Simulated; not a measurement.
# YP: pressure against volume ratio

All results are calculated. Plane-wave density functional theory, PAW datasets, Gaussian smearing 0.05 eV: equation of state, the given cell scaled in volume with shape and atoms relaxed at each volume.

The cell before it is scaled or strained (space group F-43m, No. 216):
```
cell vectors (Å)
   0.0000     3.1120     3.1120
   3.1120     0.0000     3.1120
   3.1120     3.1120     0.0000
atoms (fractions of the cell vectors)
Y   0.00000  0.00000  0.00000
P   0.25000  0.25000  0.25000
```

Settings of every row: paw set soft_2; functional PBEsol; spin treatment none; moment partition spheres; spin axis none; wave cutoff 420 eV; k mesh 8x8x8; symmetry use detected.

Atom hubbard u: 0 on all atoms.

Limits: the cell comes from a prototype or a list of computed structures and needn't be the stable phase.

| row | volume ratio | V (Å³/atom) | pressure (GPa) | energy above given cell (meV per atom) |
| --- | --- | --- | --- | --- |
| 1 | 0.96 | 28.932 | 2.596 | 9.46 |
| 2 | 0.98 | 29.535 | 1.236 | 2.29 |
| 3 | 1 | 30.137 | ? | ? |
| 4 | 1.02 | 30.74 | -1.126 | 2.15 |
| 5 | 1.04 | 31.343 | -2.151 | 8.35 |

Question: what pressure should row 3 give?

Worked fit of pressure. Take u = (V_r/V)^(2/3) − 1 with V_r = 30.137 Å³ an atom, which is twice the finite (Eulerian) strain; such expansions in the strain, on which the Birch-Murnaghan equation of state is built, carry the rest volume and the bulk modulus. The shown rows have u = 0.02758, 0.01354, -0.01312, -0.02582. Least squares give pressure = 0.0005 + 88.534 × u + 201.9 × u² GPa; a straight line predicts inner rows, each left out in turn, worse (root mean square 0.083 against 0.00073 GPa). All shown rows lie on it to the printed digit. The pressure vanishes at u = -0.0000, or V = 30.14 Å³ an atom, and there the bulk modulus with shape and atoms relaxed is B = −V dP/dV = (2/3)(1 + u) dP/du = 59 GPa. The withheld row has u = 0, so the fit gives 0.0005 + 88.534 × (0) + 201.9 × (0)² = 0.001 GPa.

The calculation gave -0.001 GPa. The fit lies 0.002 GPa (200 % of the value, 0.042 % of the column's range) above it; its largest miss of a shown row is 0.000 GPa.

The other values of row 3: energy above given cell 0 meV per atom.

Timing: 5 of the runs behind this (PBEsol single point; inputs of 2 atoms) took 1.3 to 6.8 s of wall time each (median 1.4 s), on 4 threads (processor not recorded). Launch command: `dft run input.yaml --threads 4 --pin off --max-ram 4096MiB --backend cpu --events-out ev --progress --plain --runs-dir out`. The program was a development build.
